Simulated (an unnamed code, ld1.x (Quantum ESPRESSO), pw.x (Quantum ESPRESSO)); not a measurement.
## Ru (Z = 44): does the TM potential hold in the solid?

```json
{
  "Element": "ruthenium",
  "Generator": "ld1.x (Quantum ESPRESSO) 7.5",
  "Type": "norm-conserving Troullier–Martins (Kleinman–Bylander form)",
  "Functional": "PBE",
  "Relativity": "scalar-relativistic",
  "Frozen core": "[Kr]",
  "Valence charge": "8",
  "Reference configuration": "4d7 5s1 5p0",
  "Partial waves": "5s (bound): rc 2.70 bohr; 4d (bound): rc 1.45 bohr; 5p (bound, empty): rc 4.15 bohr",
  "Local potential": "the p channel",
  "Core correction": "none"
}
```

Atomic tests: cutoffs needed: 55 Ry and 70 Ry (the cutoffs (Ry, on a coarse ladder) from which the occupation-weighted sum of valence levels, in a spherical-Bessel basis at the reference potential, stays within 10 and 1 mRy of its value at 400 Ry); ghost test: no extra level below or beside the all-electron valence levels (s, d, p, f tested) (spherical-Bessel basis up to 400 Ry, 20 bohr box); configuration tests: 2 of 7 tests not solved or not reliable.

Crystal test: fcc Ru in pw.x 7.5, no spin, 15³ k-points, Fermi–Dirac smearing 0.01 Ry, cutoffs 85/340 Ry. The reference is all-electron LAPW (unnamed code) with the same functional, mesh and smearing; V0 and B0 come from Birch–Murnaghan fits to the pressures at five volumes. Errors are pseudo minus all-electron; Δ is the rms difference of the E(V) curves that follow from these fits, minima aligned, over ±6 % about the mean V0. Mesh and smearing are coarse, so the numbers serve the comparison and aren't converged zero-temperature values; the lattice is a test structure that the element need not adopt.

All-electron: a0 = 3.812 Å (V0 = 13.85 Å³/atom), B0 = 303.1 GPa.

Task: How far does the potential miss the all-electron equation of state?

Result: mean pressure error (GPa): +20.35. The pressure does not cross zero within the volumes sampled, so no fit is given. The largest radius (4.15 bohr) exceeds half the bond length (2.54 bohr), so the spheres overlap, which is one possible source of error among others. This is a poor potential for the solid. Atomic configuration tests: 2 of 7 tests not solved or not reliable. The logarithmic derivative shows an extra or strongly shifted pseudo pole above the reference energy (s near 0.62 Ry).

| V (Å³/atom) | P all-electron (GPa) | P pseudo (GPa) |
| --- | --- | --- |
| 13.123 | 18.67 | 44.61 |
| 13.469 | 9.10 | 31.79 |
| 13.814 | 0.83 | 20.77 |
| 14.159 | -6.32 | 11.28 |
| 14.505 | -12.49 | 3.10 |

Task: At the middle volume, how do free energy and pressure move when the wave cutoff is lowered (ecutrho kept at four times it)?

Result:

```tsv
cutoff (Ry)	shift of F (meV/atom)	shift of P (GPa)
38	+2066.6	-97.44
51	+193.3	-14.95
68	+2.2	-0.34
```

The run at the middle volume (120 k-points, 8 iterations) took about 18 s on one core of a shared host (Neoverse-V1, 32 threads, 247 GiB, load 17).
